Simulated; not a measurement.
## Structure search for Mg2CdO3

These are results of DFT PBE, scalar-relativistic, plane waves, PAW, not measurements. All cells share a 420 eV cutoff and Γ-centred k meshes spaced at most about 0.3 Å⁻¹ (2π included). No spin polarisation.

Energies over the elements count from the elements' standard structures at the same level (O₂ as a molecule), with no fitted energy shifts.

All energies are static (0 K, no zero-point motion). Only the structures computed here compete, so a lower one can exist. Kohn–Sham gaps at this level usually fall short of measured ones.

Invented guesses were relaxed alike, and ends that match in structure were merged. ΔE counts from the first row. Coordination counts O atoms around Cd and Mg (those within 1.25 times the shortest such distance or 1.15 times the sum of covalent radii, 1.27 where that leaves under three). The ends were matched against large subsets of the Crystallography Open Database and the Materials Project, so a missing match doesn't prove that a structure is unreported.

```csv
#,reached from,type and space group,atoms,Å³/atom,coordination,ΔE (meV/atom),gap on mesh (eV),in databases,checks
1,a cell proposed by chemical analogy,Cmc2_1 (No. 36),12,13.5,"Mg 4, Cd 4",0,1.89,no match,-
2,Mg and Cd ordered on rock salt sites,P-3m1 (No. 164),6,10.9,"Mg 6, Cd 6",8,1.95,no match,no imaginary mode on a 3×3×1 q mesh
3,a cell proposed by chemical analogy,C2/m (No. 12),12,11.0,"Mg 6, Cd 6",22,1.89,no match,-
4,a cell proposed by chemical analogy,C2/c (No. 15),12,11.1,"Mg 6, Cd 6",31,1.48,no match,-
5,a cell proposed by chemical analogy,Immm (No. 71),6,11.1,"Mg 6, Cd 6",33,1.65,no match,-
6,Mg and Cd ordered on rock salt sites,I4/mmm (No. 139),6,11.2,"Mg 6, Cd 6",67,1.13,no match,-
```

The lowest: Space group Cmc2_1 (No. 36), orthorhombic, a = 10.275 Å, b = 5.911 Å, c = 5.350 Å. Around Mg lie 4 O at 1.99–2.00 Å; Cd is surrounded by 4 O at 2.22–2.27 Å; around O on a site of symmetry 1 lie 3 Mg at 1.99–2.00 Å and 1 Cd at 2.22 Å; around O on a site of symmetry m lie 2 Mg at 1.99 Å and 2 Cd at 2.23–2.27 Å. Its energy over the elements is −2.086 eV/atom. Whether it is stable depends on the other phases of the system, which aren't compared here. An observed structure of this formula, if there is one, may be missing.

```cif
data_structure
_symmetry_space_group_name_H-M 'Cmc2_1'
_symmetry_Int_Tables_number 36
_cell_length_a 10.2752
_cell_length_b 5.9113
_cell_length_c 5.3501
_cell_angle_alpha 90.000
_cell_angle_beta 90.000
_cell_angle_gamma 90.000
_cell_volume 324.97
loop_
_atom_site_label
_atom_site_type_symbol
_atom_site_symmetry_multiplicity
_atom_site_Wyckoff_symbol
_atom_site_fract_x
_atom_site_fract_y
_atom_site_fract_z
_atom_site_occupancy
Mg1 Mg 8 b 0.67044 0.83572 0.00244 1
Cd1 Cd 4 a 0.00000 0.82441 0.99125 1
O1 O 8 b 0.68212 0.15116 0.87491 1
O2 O 4 a 0.00000 0.80451 0.41585 1
```

The second: Space group P-3m1 (No. 164), trigonal, a = 3.118 Å, c = 7.786 Å. Mg has 6 O at 2.14–2.17 Å; around Cd lie 6 O at 2.36 Å; O on a site of symmetry 3m has 3 Mg at 2.14 Å and 3 Cd at 2.36 Å; around O on a site of symmetry -3m lie 6 Mg at 2.17 Å. Counting O atoms around Cd and Mg, the first has Mg 4, Cd 4 and the second has Mg 6, Cd 6. Shaken at random and relaxed again, row 2 came back. Cells without such a test can be saddle points.

```
Mg Cd O
1.0
     3.11839    0.00000    0.00000
    -1.55920    2.70061    0.00000
     0.00000    0.00000    7.78646
Mg Cd O
2 1 3
Cartesian
  0.0000 1.8004 2.6764
  1.5592 0.9002 5.1101
  0.0000 0.0000 0.0000
  1.5592 0.9002 1.5181
  0.0000 1.8004 6.2683
  0.0000 0.0000 3.8932
```

Some types were kept out of the candidates beforehand, so the set may lack a known form.
